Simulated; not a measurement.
CaO in the zincblende structure, relaxed with r2SCAN, was run under altered settings. All numbers are computed, without spin polarisation but where a row says otherwise.

```
CELL_PARAMETERS angstrom
0.00000 2.60673 2.60673
2.60673 0.00000 2.60673
2.60673 2.60673 0.00000
ATOMIC_POSITIONS crystal
Ca 0.00000 0.00000 0.00000
O 0.25000 0.25000 0.25000
```

The base run's other keys:
```yaml
kpoints:
  mp_grid: { grid: [4, 4, 4] }
hamiltonian:
  xc: hse06
scf:
  occupations: { method: fixed }
  n_extra_bands: 4
```

It takes 12 iterations with 701 plane waves at 420 eV and 8 k points, and leaves a mean stress of +0.05 GPa. The gap over this mesh is 4.730 eV. It ran on 4 threads of Arm Neoverse V1, with other jobs on the host.

Outcomes, with energy and stress as changes against the base:
```
                                  setting    outcome  ΔF (meV/atom)  Δ mean stress (GPa)  gap on the mesh (eV)  iterations  wall time
        scf.exx.singularity: wigner_seitz  converged            0.0                  0.0                 4.730          12      2.9 s
                     hamiltonian.xc: hiss    refused              –                    –                     –           –     0.52 s
PBE hybrid, exx coeff 0.05, omega 0.1 1/Å  converged              –                 +1.0                 3.672          10      2.7 s
 PBE hybrid, exx coeff 0.4, omega 0.1 1/Å  converged              –                 -0.8                 6.187          14      3.2 s
          kpoints.mp_grid.grid: [2, 2, 2]  converged            +44                 +0.1                 4.761          12      1.4 s
```
A dash marks a value that wasn't obtained or can't be compared. Stress is positive in compression. The base took 2.9 s.

- hamiltonian.xc: hiss. It is rejected at once. Error: inconsistent input (scf.exx.singularity, hamiltonian.xc): left to auto with a screened hybrid — auto would keep the own limit of the kernel of several ranges that all end (none), and with it the interaction's periodic images, which move energies and levels by what the mesh and the cell leave; type `singularity […]
- PBE hybrid, exx coeff 0.05, omega 0.1 1/Å. That is 5 % exact exchange, screened with ω = 0.1 1/Å, against HSE06's 25 % screened at 0.208 1/Å. The mean stress moves by +1.0 GPa and the gap on the mesh by -1.058 eV (to 3.672). Totals of different functionals aren't comparable. The program warns that on this mesh the truncation of the exchange isn't bounded, so part of the change can be an error of the mesh.
- PBE hybrid, exx coeff 0.4, omega 0.1 1/Å. That is 40 % exact exchange, screened with ω = 0.1 1/Å, against HSE06's 25 % screened at 0.208 1/Å. The mean stress moves by -0.8 GPa and the gap on the mesh by +1.457 eV (to 6.187). Totals of different functionals aren't comparable. The program warns that on this mesh the truncation of the exchange isn't bounded, so part of the change can be an error of the mesh.
- kpoints.mp_grid.grid: [2, 2, 2]. The free energy moves by +44 meV an atom, the mean stress by +0.1 GPa and the gap on the mesh by +0.031 eV (to 4.761). The mesh is too coarse.

Within 1 meV an atom, 0.1 GPa and 0.005 eV of the base stay: scf.exx.singularity: wigner_seitz.

The program warns that its thresholds are loose for a hybrid's stress.

The meshes of the hybrids are coarse, so their gaps aren't converged to the digits shown.
